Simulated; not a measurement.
**Charge transition levels of Nb started on a Ca site in rocksalt CaO**

Supercell of 64 atoms (a = 9.535 Å, b = 9.535 Å, c = 9.535 Å, α = 90.00°, β = 90.00°, γ = 90.00°), the single k point (¼, ¼, ¼) without its symmetry partners, the program with PAW and plane waves, without spin–orbit coupling. Each charge state was relaxed with PBEsol; other functionals are single points on PBEsol atoms; where several starts ran, each row takes the lowest. The valence top and gap of the host come from its small cell on a dense mesh, with the band extrema sought between the mesh points, lined up by the mean potential. Energies hold the monopole and alignment terms (assumed dielectric constant 11.9) and put the Fermi level at the host's valence top.

PBEsol (host gap 3.54 eV):

```tsv
charge	energy less that of q = +3 (eV)	moment (μB)	nearest atoms to the placed atom or the middle of the vacant sites (Å)
+3	0.000	0 (no spin)	O 2.04, O 2.04, O 2.04, O 2.04, O 2.04, O 2.04
+2	2.156	1.0	O 2.03, O 2.03, O 2.17, O 2.17, O 2.17, O 2.17
+1	4.678	2.0	O 2.16, O 2.16, O 2.17, O 2.17, O 2.29, O 2.29
0	7.466	3.0	O 2.30, O 2.30, O 2.30, O 2.30, O 2.30, O 2.30
−1*	11.188	2.0	O 2.32, O 2.33, O 2.33, O 2.33, O 2.35, O 2.36
```

(1) Where do the PBEsol transition levels lie? A level (q/q′) is [E(q′) − E(q)]/(q − q′).

HSE06 (host gap 5.31 eV):

| charge | energy less that of q = +3 (eV) | moment (μB) | nearest atoms to the placed atom or the middle of the vacant sites (Å) |
| --- | --- | --- | --- |
| +3 | 0.000 | 0 (no spin) | O 2.04, O 2.04, O 2.04, O 2.04, O 2.04, O 2.04 |
| +2 | 2.879 | 1.0 | O 2.03, O 2.03, O 2.17, O 2.17, O 2.17, O 2.17 |
| +1 | 6.329 | 2.0 | O 2.16, O 2.16, O 2.17, O 2.17, O 2.29, O 2.29 |
| 0 | 10.232 | 3.0 | O 2.30, O 2.30, O 2.30, O 2.30, O 2.30, O 2.30 |

(2) Where do the HSE06 transition levels lie? A level (q/q′) is [E(q′) − E(q)]/(q − q′).

(3) By HSE06 the formation energies against the elements at the valence top are -6.92 eV (q = +3), -4.04 eV (q = +2), -0.59 eV (q = +1), 3.31 eV (q = 0). Which of these states is stable with the Fermi level 3.98 eV above the valence top?

* the charge sits partly or wholly in a band of the host, so this cell can't place a level with this state, and a match or miss with it says little.

A level within a few tenths of an eV of an edge may be shallow, or near the edge only because that functional's gap is too small. A cell of this size at one k point can't place a shallow carrier.

Semilocal functionals tend to spread a hole or an electron that a hybrid traps, and a hybrid on PBEsol atoms lacks the distortion that traps it.

Each state relaxed from few starts and may have missed a lower structure; the structure can change with the charge, also beyond the atoms listed.

The alignment term reaches 0.44 eV here, and the levels are uncertain by a good part of that.

By PBEsol the host's top filled band at this k point lies 0.22 eV below the valence top and its lowest empty band 0.53 eV above the conduction edge. A charge in those bands shifts the levels by as much, and the point-charge term doesn't apply to it.

A level outside the gap means that one of its two charge states isn't stable for a Fermi level in the gap, in this cell.

Answers

(1) Among the charges computed, from the valence top: (+3/+2) at 2.16 eV; (+2/+1) at 2.52 eV; (+1/0) at 2.79 eV; (0/−1) at 3.72 eV (with a starred state), above the gap.

(2) Among the charges computed, from the valence top: (+3/+2) at 2.88 eV; (+2/+1) at 3.45 eV; (+1/0) at 3.90 eV.

(3) E(q) + q·E_F gives 5.02 eV (q = +3), 3.92 eV (q = +2), 3.39 eV (q = +1), 3.31 eV (q = 0), so q = 0 (charges beyond the list could lie lower).

Nb on the Ca site acts as a deep multiple donor: both functionals put three donor levels inside the gap, from around the middle into its upper part. The moments of the +2, +1 and neutral states fit one, two and three parallel Nb 4d electrons, formally Nb⁴⁺ to Nb²⁺. The levels rise with filling because each added electron is repelled by those already in the compact d shell, and relaxation doesn't overturn this order.

The bond lengths suggest t₂g occupation. These orbitals are π-antibonding towards O, and the distances group near 2.04, 2.17 and 2.30 Å, as expected for bonds touched by none, one or two occupied orbitals. The uneven distances at +2 and +1 thus probably reflect a Jahn–Teller distortion.

With the Fermi level at 3.98 eV, the neutral state's lead over +1 is too small to settle the charge. Nor do formation energies against the elements give the solubility in oxidising conditions, where competing niobium oxides or calcium niobates would limit Nb uptake.

Wall-clock times: PBEsol single point (6 runs), 0.4 to 25 s each on 7 to 8 threads, plus one NVIDIA GB300 GPU for 2 of the runs; PBEsol relaxation (5 runs, 64 atoms), 4.9 to 12 s each on one NVIDIA GB200 or GB300 GPU, with 8 threads; HSE06 single point (10 runs), 3.9 s to 5.7 min each on 7 to 8 threads, plus one NVIDIA GB200 or GB300 GPU for 6 of the runs. They ran on 7 to 8 threads of Arm Neoverse V2 (where recorded), plus one NVIDIA GB200 or GB300 GPU for 13 of the runs. Each time covers all that its run computed. Some machines were shared, so the times are rough. The program was a development build.
